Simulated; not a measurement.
**From three elastic constants to directional properties of HfSi**

These are results of DFT HSE06, scalar-relativistic, plane waves, PAW, not measurements. Settings: 420 eV plane-wave cutoff, Γ-centred 10×10×10 mesh, Fermi-Dirac smearing of 0.15 eV. No spin polarisation.

The cell is fixed (symmetry leaves no force on the atoms) and stands under 0.1 GPa:
```
CELL_PARAMETERS angstrom
0.00000 2.67320 2.67320
2.67320 0.00000 2.67320
2.67320 2.67320 0.00000
ATOMIC_POSITIONS crystal
Hf 0.00000 0.00000 0.00000
Si 0.50000 0.50000 0.50000
```

The cell is the ideal cubic rocksalt prototype; whether it is the stable structure of this composition wasn't checked. In a metal, frequencies and elastic constants depend on the k mesh and the smearing, soft modes and shear constants most. Spin–orbit coupling is left out, which can shift energies with elements as heavy as these.

With ions relaxed, on the cubic axes: C11 = 275.7, C12 = 46.4, C44 = 24.8 GPa. The density is 8.978 g/cm³.

**Question.** Is the crystal stable against strain, and how anisotropic is it?

**Answer.** Born's conditions hold: C11 + 2C12 = 368.4, C11 − C12 = 229.3 and C44 = 24.8 GPa are all positive. B = (C11 + 2C12)/3 = 122.8 GPa. The two shear moduli are C44 and C′ = (C11 − C12)/2 = 114.7 GPa, so Zener's ratio is A = C44/C′ = 0.22: the shear C44 is the soft one, as in NaCl, KCl, the halide perovskites and the bcc metals V, Nb, Cr and Mo. The Cauchy pressure C12 − C44 is 21.6 GPa; it would vanish for pair forces between atoms on inversion centres at zero pressure, and a positive value is usual with metallic or many-body binding.

**Question.** Give the sound speeds along the three symmetry directions.

**Answer.** The Christoffel equation gives ρv² for each branch:
| direction | branch | ρv² | GPa | v (m/s) |
| --- | --- | --- | --- | --- |
| [100] | L | C11 | 275.7 | 5541 |
| [100] | T (×2) | C44 | 24.8 | 1661 |
| [110] | L | (C11 + C12 + 2C44)/2 | 185.8 | 4549 |
| [110] | T, u ∥ [001] | C44 | 24.8 | 1661 |
| [110] | T, u ∥ [1-10] | (C11 − C12)/2 | 114.7 | 3574 |
| [111] | L | (C11 + 2C12 + 4C44)/3 | 155.8 | 4166 |
| [111] | T (×2) | (C11 − C12 + C44)/3 | 84.7 | 3071 |

**Question.** How does Young's modulus depend on direction?

**Answer.** Inverting gives S11 = 3.812, S12 = -0.549, S44 = 40.355 TPa⁻¹. Along a unit vector (l, m, n), 1/E = S11 − 2(S11 − S12 − S44/2)(l²m² + m²n² + n²l²), where the last bracket is 0, 1/4 and 1/3 for [100], [110] and [111]: E = 262, 85 and 70 GPa. With A < 1 the cube edge is stiffest. For a film on (001), the biaxial modulus is C11 + C12 − 2C12²/C11 = 306 GPa and the normal strain is −2C12/C11 = -0.34 times the in-plane one.

Cost: 2 runs of about 32 core-minutes in all, on Intel Xeon 6975P-C (Granite Rapids) (shared hosts).